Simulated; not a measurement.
## Equation of state of lead, dhcp

These are results of DFT, LDA (PW92), plane waves (420 eV) with PAW, scalar-relativistic, not measurements. The PAW files were generated under PBE, with cores re-solved for the functional.

The cell is scaled uniformly from the relaxed one, with fractional coordinates and shape fixed. Energies are extrapolated to zero smearing, pressures are those at the given smearing. Magnetic state: spin not included.

```
V (Å³/atom)  E − E₀ (meV/atom)  P (GPa)
     25.475               91.2     9.38
     26.633               37.9     5.56
     27.791                9.2     2.55
     28.949                0.0     0.17
     30.107                6.2    -1.72
     31.265               24.6    -3.22
     32.423               52.5    -4.40
```

Fit a third-order Birch-Murnaghan equation.

V₀ = 29.02 Å³/atom, B₀ = 52 GPa, B₀′ = 4.9.

Cost: 7 timed runs behind this (inputs of 4 atoms) needed 10 to 14 s of wall time each (median 11 s), on 2 threads of Arm Neoverse N1. The hosts were shared with other jobs. The program was a development build.
